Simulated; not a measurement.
# CuO (P6_3/mmc): further runs, part 2 of 2

### 4 Projected density of states, LDA+U

File input.yaml:

```yaml
crystal:
  lattice:
    - [3.1795331, 0.0, 0.0]
    - [-1.58976655, 2.75355644, 0.0]
    - [0.0, 0.0, 4.43149073]
  atoms:
    - { symbol: Cu, position: [0.0, 0.0, 0.0] }
    - { symbol: Cu, position: [0.0, 0.0, 0.5] }
    - { symbol: O, position: [0.3333333333, 0.6666666667, 0.25] }
    - { symbol: O, position: [0.6666666667, 0.3333333333, 0.75] }
hamiltonian:
  xc: lda
  pseudopotentials: { kind: paw }
  hubbard: { sites: [{ species: Cu, l: d, u_eff: 2.0 }] }
kpoints:
  mp_grid: { grid: [10, 10, 6] }
scf:
  occupations: { method: fermi_dirac, width: 0.05 }
  n_extra_bands: 10
output:
  forces: true
  stress: true
  eigenvalues: true
  dos: { projected: true, de: 0.05, nscf_kmesh: { grid: [15, 15, 9] } }
```

Command:

```console
$ dft run input.yaml --threads 2 --pin off --max-ram 5632MiB --backend cpu --events-out ev --progress --plain --runs-dir out
```

Run time: 7.7 s. Hardware: 2 threads of Intel Xeon Platinum 8375C at 2.90GHz (Ice Lake), shared host; peak memory 0.46 GiB.

The run converged. Its results:

```yaml
Free_energy: -14216.8358 eV
Pressure: -9.1 GPa
Band_gap_on_the_k_mesh: none (metal or under the smearing width)
Density_of_states_at_the_Fermi_level: 3.54 states/eV per cell
```

Stress tensor (GPa, compression positive):
```
-23.21   0.00   0.00
  0.00 -23.21   0.00
  0.00   0.00  19.22
```

Levels at points of the mesh, in eV from the Fermi level:
| k point | band 23 | band 24 | band 25 | band 26 | band 27 | band 28 |
| --- | --- | --- | --- | --- | --- | --- |
| (0.00, 0.00, 0.00) | -1.40 | -0.35 | 0.61 | 0.61 | 1.64 | 5.24 |
| (0.00, 0.00, -0.50) | -0.15 | -0.15 | -0.15 | -0.15 | 4.36 | 4.36 |
| (0.00, -0.50, 0.00) | -1.81 | -1.61 | 0.34 | 0.52 | 6.83 | 6.92 |
| (0.00, -0.50, -0.50) | -0.59 | -0.59 | -0.56 | -0.56 | 6.06 | 6.06 |

States per cell in windows of 1 eV (zero at the Fermi level; states under -8 eV left out):
```
from (eV)  total  Cu 3d  O 2p  Cu 4s  O 2s
     -8.0   0.13   0.03  0.07   0.03  0.00
     -7.0   2.27   0.54  1.37   0.32  0.02
     -6.0   3.41   1.43  1.79   0.14  0.02
     -5.0   5.87   2.97  2.76   0.06  0.02
     -4.0   2.37   1.70  0.64   0.01  0.01
     -3.0   8.04   7.19  0.70   0.07  0.05
     -2.0   4.91   3.51  1.17   0.07  0.11
     -1.0   3.22   1.64  1.47   0.03  0.04
      0.0   1.78   0.76  0.99   0.01  0.00
      1.0   0.01   0.00  0.00   0.00  0.00
      2.0   0.07   0.00  0.01   0.03  0.02
      3.0   0.16   0.00  0.04   0.08  0.03
      4.0   0.34   0.01  0.09   0.18  0.05
      5.0   0.88   0.01  0.18   0.50  0.06
      6.0   1.57   0.01  0.29   0.91  0.04
      7.0   0.82   0.00  0.11   0.38  0.01
```

Eigenvalues of the final occupation matrices:
| site | spin | trace | eigenvalues |
| --- | --- | --- | --- |
| site 1 | 1 | 4.76 | 0.89 0.89 0.98 1.00 1.00 |
| site 2 | 1 | 4.76 | 0.89 0.89 0.98 1.00 1.00 |

Caveat: the pressure holds a Pulay correction of +1.0 GPa for the finite cutoff; the run has no spin polarisation; U without spin polarisation on a metal has little footing; the PAW data sets come from PBE, with cores solved anew for the run's functional, which leaves a small shift of forces and pressure; the density of states is complete only up to the lowest level of the last band computed.

### 5 Projected density of states, LDA+U

input.yaml, as its differences from that of step 4:

```diff
@@ -13,3 +13,3 @@
   pseudopotentials: { kind: paw }
-  hubbard: { sites: [{ species: Cu, l: d, u_eff: 2.0 }] }
+  hubbard: { sites: [{ species: Cu, l: d, u_eff: 3.0 }] }
 kpoints:
```

Command:

```console
$ dft run input.yaml --threads 2 --pin off --max-ram 5632MiB --backend cpu --events-out ev --progress --plain --runs-dir out
```

It took 7.9 s on 2 threads of Intel Xeon Platinum 8375C at 2.90GHz (Ice Lake), shared host; peak memory 0.43 GiB.

Results (log left out):

```
Free energy                          : -14216.4153 eV
Pressure                             : -8.5 GPa
Band gap on the k mesh               : none (metal or under the smearing width)
Density of states at the Fermi level : 3.48 states/eV per cell
```

Stress tensor (GPa, compression positive):
```
-22.43   0.00   0.00
  0.00 -22.43   0.00
  0.00   0.00  19.29
```

Levels at points of the mesh, in eV from the Fermi level:
| k point | band 23 | band 24 | band 25 | band 26 | band 27 | band 28 |
| --- | --- | --- | --- | --- | --- | --- |
| (0.00, 0.00, 0.00) | -1.32 | -0.47 | 0.62 | 0.62 | 1.77 | 5.40 |
| (0.00, 0.00, -0.50) | -0.15 | -0.15 | -0.15 | -0.15 | 4.49 | 4.49 |
| (0.00, -0.50, 0.00) | -1.98 | -1.81 | 0.33 | 0.53 | 6.97 | 7.06 |
| (0.00, -0.50, -0.50) | -0.61 | -0.61 | -0.57 | -0.57 | 6.22 | 6.22 |

States per cell in windows of 1 eV (zero at the Fermi level; states under -8 eV left out):
| from (eV) | total | Cu 3d | O 2p | Cu 4s | O 2s |
| --- | --- | --- | --- | --- | --- |
| -8.0 | 0.10 | 0.03 | 0.05 | 0.02 | 0.00 |
| -7.0 | 2.22 | 0.60 | 1.28 | 0.30 | 0.02 |
| -6.0 | 3.57 | 1.64 | 1.74 | 0.14 | 0.02 |
| -5.0 | 5.80 | 3.16 | 2.50 | 0.06 | 0.02 |
| -4.0 | 2.86 | 2.10 | 0.71 | 0.02 | 0.01 |
| -3.0 | 8.07 | 7.06 | 0.84 | 0.09 | 0.06 |
| -2.0 | 4.54 | 3.01 | 1.32 | 0.07 | 0.11 |
| -1.0 | 3.02 | 1.42 | 1.50 | 0.02 | 0.04 |
| 0.0 | 1.81 | 0.73 | 1.05 | 0.01 | 0.00 |
| 1.0 | 0.00 | 0.00 | 0.00 | 0.00 | 0.00 |
| 2.0 | 0.06 | 0.00 | 0.01 | 0.03 | 0.02 |
| 3.0 | 0.14 | 0.00 | 0.03 | 0.07 | 0.03 |
| 4.0 | 0.30 | 0.01 | 0.08 | 0.17 | 0.05 |
| 5.0 | 0.73 | 0.01 | 0.16 | 0.41 | 0.06 |
| 6.0 | 1.54 | 0.01 | 0.28 | 0.90 | 0.05 |
| 7.0 | 1.01 | 0.01 | 0.15 | 0.51 | 0.01 |

Eigenvalues of the final occupation matrices:
| site | spin | trace | eigenvalues |
| --- | --- | --- | --- |
| site 1 | 1 | 4.77 | 0.90 0.90 0.99 1.00 1.00 |
| site 2 | 1 | 4.77 | 0.90 0.90 0.99 1.00 1.00 |

Caveat: the pressure holds a Pulay correction of +1.0 GPa for the finite cutoff; the run has no spin polarisation; U without spin polarisation on a metal has little footing; the PAW data sets come from PBE, with cores solved anew for the run's functional, which leaves a small shift of forces and pressure; the density of states is complete only up to the lowest level of the last band computed.

### 6 Projected density of states, LDA+U

input.yaml, as its differences from that of step 5:

```diff
@@ -13,3 +13,3 @@
   pseudopotentials: { kind: paw }
-  hubbard: { sites: [{ species: Cu, l: d, u_eff: 3.0 }] }
+  hubbard: { sites: [{ species: Cu, l: d, u_eff: 4.0 }] }
 kpoints:
@@ -24 +24,5 @@
   dos: { projected: true, de: 0.05, nscf_kmesh: { grid: [15, 15, 9] } }
+  write_density: true
+  write_potential: true
+  elf: true
+  volumetric_format: npy
```

Potentials or basis: built-in PAW.

Command:

```console
$ dft run input.yaml --threads 2 --pin off --max-ram 5632MiB --backend cpu --events-out ev --progress --plain --runs-dir out
```

It took 7 s on 2 threads of Intel Xeon Platinum 8375C at 2.90GHz (Ice Lake), shared host; peak memory 0.5 GiB.

Results (log left out):

| Quantity | Value |
| --- | --- |
| Free energy | -14216.0154 eV |
| Pressure | -7.9 GPa |
| Band gap on the k mesh | none (metal or under the smearing width) |
| Density of states at the Fermi level | 3.42 states/eV per cell |

Stress tensor (GPa, compression positive):
```
-21.56   0.00   0.00
  0.00 -21.56   0.00
  0.00   0.00  19.38
```

Levels at points of the mesh, in eV from the Fermi level:
```tsv
k point	band 23	band 24	band 25	band 26	band 27	band 28
(0.00, 0.00, 0.00)	-1.23	-0.59	0.62	0.62	1.91	5.56
(0.00, 0.00, -0.50)	-0.15	-0.15	-0.15	-0.15	4.62	4.62
(0.00, -0.50, 0.00)	-2.14	-2.01	0.32	0.55	7.12	7.20
(0.00, -0.50, -0.50)	-0.62	-0.62	-0.58	-0.58	6.37	6.37
```

States per cell in windows of 1 eV (zero at the Fermi level; states under -8 eV left out):
```tsv
from (eV)	total	Cu 3d	O 2p	Cu 4s	O 2s
-8.0	0.09	0.03	0.04	0.02	0.00
-7.0	2.22	0.70	1.21	0.27	0.02
-6.0	3.79	1.93	1.68	0.14	0.02
-5.0	5.75	3.34	2.27	0.07	0.03
-4.0	3.86	3.07	0.74	0.02	0.01
-3.0	7.56	6.38	0.98	0.10	0.07
-2.0	4.02	2.37	1.43	0.07	0.10
-1.0	2.87	1.25	1.53	0.02	0.04
0.0	1.83	0.71	1.10	0.01	0.00
1.0	0.00	0.00	0.00	0.00	0.00
2.0	0.05	0.00	0.01	0.02	0.01
3.0	0.13	0.00	0.03	0.07	0.03
4.0	0.27	0.01	0.07	0.15	0.05
5.0	0.63	0.01	0.14	0.36	0.06
6.0	1.45	0.01	0.26	0.85	0.05
7.0	1.17	0.01	0.18	0.62	0.01
```

Eigenvalues of the final occupation matrices:
| site | spin | trace | eigenvalues |
| --- | --- | --- | --- |
| site 1 | 1 | 4.79 | 0.90 0.90 0.99 1.00 1.00 |
| site 2 | 1 | 4.79 | 0.90 0.90 0.99 1.00 1.00 |

Caveat: the pressure holds a Pulay correction of +1.0 GPa for the finite cutoff; the run has no spin polarisation; U without spin polarisation on a metal has little footing; the PAW data sets come from PBE, with cores solved anew for the run's functional, which leaves a small shift of forces and pressure; the density of states is complete only up to the lowest level of the last band computed.

### 7 The runs side by side

| level | U | hubbard projectors | double counting | gap on the mesh (eV) | pressure (GPa) |
| --- | --- | --- | --- | --- | --- |
| LDA | - | - | - | none | -9.9 |
| LDA+U | Cu d U = 1 eV | ortho-atomic (the default) | fll (the default) | none | -9.5 |
| LDA+U | Cu d U = 2 eV | ortho-atomic (the default) | fll (the default) | none | -9.1 |
| LDA+U | Cu d U = 3 eV | ortho-atomic (the default) | fll (the default) | none | -8.5 |
| LDA+U | Cu d U = 4 eV | ortho-atomic (the default) | fll (the default) | none | -7.9 |

Alike in all rows: task projected density of states; potentials or basis built-in PAW; no spin polarisation; cell as given; k mesh 10 × 10 × 6; cutoff (eV) 420; smearing fermi-dirac 0.05 eV.

Every run on the cell as given and a fine mesh finds a metal. The pressure there spans -9.9 GPa (LDA) to -7.9 GPa (LDA+U); a positive pressure means that this level wants a larger cell, a negative one a smaller.

Caveats: the run has no spin polarisation; the PAW data sets come from PBE, with cores solved anew for the run's functional, which leaves a small shift of forces and pressure; the density of states is complete only up to the lowest level of the last band computed; U without spin polarisation on a metal has little footing (some runs); semilocal functionals often make such compounds metallic where correlation or magnetic order opens a gap, which also shifts bond lengths (some runs).

Absolute energies hang on the potentials; compare differences alone.
